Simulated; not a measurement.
Method: DFT PBE, scalar-relativistic, plane waves, PAW. All cells share a 420 eV cutoff and Γ-centred k meshes spaced at most about 0.3 Å⁻¹ (about 0.25 or finer for metals, 2π included). No spin polarisation.

All energies are static (0 K, no zero-point motion).

Two forms of As2Se were relaxed alike.

A. Space group Pmmn (No. 59), orthorhombic, a = 3.755 Å, b = 9.821 Å, c = 4.921 Å. As is surrounded by 1 Se at 2.43 Å and 2 As at 2.54 Å; Se is surrounded by 2 As at 2.43 Å.

B. Space group P-3m1 (No. 164), trigonal, a = 3.786 Å, c = 17.473 Å. As on its first site has 3 As at 2.55 Å; around As on its second site lie 3 As at 2.55 Å; around As on its third site lie 3 Se at 2.63 Å and 3 Se at 2.81 Å; Se on a site of symmetry 3m has 3 As at 2.63 Å; around Se on a site of symmetry -3m lie 6 As at 2.81 Å.

Question: Which form is favoured at zero pressure, and by what margin per atom?

Answer: B is lower, by 37 meV/atom. A has space group Pmmn (No. 59), 30.2 Å³/atom and no gap on its mesh; B has space group P-3m1 (No. 164), 24.1 Å³/atom and no gap. Counting Se atoms around As (those within 1.25 times the shortest such distance or 1.15 times the sum of covalent radii; the shortest distance is added where it is long for a bond; a slash parts the counts of unlike sites), A has As 1 and B has As 3 from 3.7 Å/3 from 4.9 Å/6. A holds As–As chains (shortest 2.54 Å); B holds As–As nets (shortest 2.55 Å). Both come from invented guesses.

No dispersion correction is applied, so the spacing and binding between layers, chains or molecules are poorly described (Pmmn, P-3m1), and this can change margins and order among such cells. Cells relaxed within their symmetry can be saddle points.
